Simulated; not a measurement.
A single-point calculation of ZrSe2 built on the CdI2 prototype with a PAW code, at the level PBE. The cell was relaxed with r2SCAN+rVV10 and then strained (xy shear, engineering strain (angle) +5.0 %), with the atoms relaxed again with r2SCAN+rVV10; k points keep the names of the unstrained zone.

The input:
```yaml
crystal:
  lattice:
    - [3.7881123217, 0.094702808, 0.0]
    - [-1.8120411233, 3.233250099, 0.0]
    - [0.0, 0.0, 6.1800626954]
  atoms:
    - { symbol: Zr, position: [0.0, 0.0, 0.0] }
    - { symbol: Se, position: [0.3396512756, 0.6663734087, 0.2537975481] }
    - { symbol: Se, position: [0.6603487244, 0.3336265913, 0.7462024519] }
kpoints:
  mp_grid: { grid: [12, 12, 4] }
  band_path:
    path:
      - [0.0, 0.0, 0.0]
      - [0.5, 0.0, 0.0]
      - [0.3333333333, 0.3333333333, 0.0]
      - [0.0, 0.0, 0.5]
      - [0.5, 0.0, 0.5]
      - [0.3333333333, 0.3333333333, 0.5]
    npoints: 1
hamiltonian:
  xc: pbe
scf:
  occupations: { method: fermi_dirac, width: 0.02 }
  n_extra_bands: 4
output:
  forces: true
  stress: true
  eigenvalues: true
```

Command: `dft run input.yaml --threads 4 --pin off --max-ram 4608MiB --backend cpu --events-out ev --progress --plain --runs-dir out`. Wall time 6.8 s on 4 threads of Arm Neoverse V2, on a shared host; peak host memory 0.68 GiB.

Question: What will the output look like, and what does it show?

Answer: Output, abridged:
```
Pseudopotential: Zr, paw, valence charge 12, recommended cutoff 420 eV (normal)
Pseudopotential: Se, paw, valence charge 16, recommended cutoff 420 eV (normal)
Functional definition: PBE
Crystal: 3 atoms, lattice volume = 76.753 Å³
Basis set: ecut = 420 eV, 1501 PW (Γ)
Bands: 26, of which v1, the nominal top of the filled ones, is band 22 counted from 1 (21 counted from 0)
Symmetry: 2 space group operations
Space group: P-1 (ITA 2)
k-points: 292 of 576
preconditioner: auto → Resta (q_TF=auto, 2.487 Å⁻¹)  ε∞=6.2  [insulator: Δε(μ)=0.126 eV  σ=0.020 eV  ℏωp=17.0 eV]
SCF 1 converged in 6 iterations: F = -15126.020099 eV  dr2 = 7.62e-8
Free energy (F): -15126.020099 eV
Internal energy: -15126.020069 eV  (E = F + TS)
E sigma→0 (E₀):  -15126.020084 eV
Entropy (-TS):   -0.000030 eV (-0.010 meV/atom)
Fermi energy:    9.011023 eV
--- Forces (eV/Å), atoms counted from 1 ---
  atom   1  Zr      0.00000      0.00000      0.00000
  atom   2  Se      0.01285    -0.00421      0.12119
  atom   3  Se    -0.01285      0.00421    -0.12119
--- Stress (GPa, compression-positive) ---
        1.074600      -2.086116       0.189973
       -2.086116       1.228948      -0.040123
        0.189973      -0.040123       2.268111
  P = ⅓ Tr σ = 1.5239 GPa (15.239 kbar)
```
Iteration counts and the last digits belong to this one run.

Levels at the listed points, from bands.tsv (eV from the Fermi energy, bands near the gap, counted from 0):
```tsv
# k_distance	band_17	band_18	band_19	band_20	band_21	band_22	band_23	band_24	band_25
# fermi_ev = 9.011023
# [0, 0, 0] at k_distance = 0.000000
# [0.5, 0, 0] at k_distance = 0.937556
# [0.3333333333, 0.3333333333, 0] at k_distance = 1.502808
# [0, 0, 0.5] at k_distance = 2.698814
# [0.5, 0, 0.5] at k_distance = 3.636370
# [0.3333333333, 0.3333333333, 0.5] at k_distance = 4.201622
# levels_relative_to = fermi_ev
0.000	-2.981	-2.685	-0.363	-0.165	-0.059	0.717	1.037	1.337	4.006
0.938	-3.133	-2.823	-2.514	-2.441	-1.302	0.351	2.273	2.694	4.511
1.503	-3.757	-3.716	-2.642	-2.371	-1.935	1.550	2.314	2.538	3.783
2.699	-2.932	-2.627	-2.311	-0.525	-0.256	0.689	1.020	1.734	4.416
3.636	-3.839	-2.738	-2.614	-1.212	-0.968	0.059	2.268	2.685	4.261
4.202	-3.898	-3.513	-2.600	-2.259	-2.137	1.606	1.937	2.059	4.606
```
In order the rows are Γ, M, K, A, L, H.

With PBE the valence top lies at Γ and the conduction bottom at L, 0.12 eV higher; the smallest vertical gap, at Γ, is 0.78 eV. With the atoms held, the mean pressure is +1.52 GPa (compression positive). The largest force is 0.12 eV/Å.

No spin polarisation and no zero-point or thermal motion.

Spin-orbit coupling is left out.
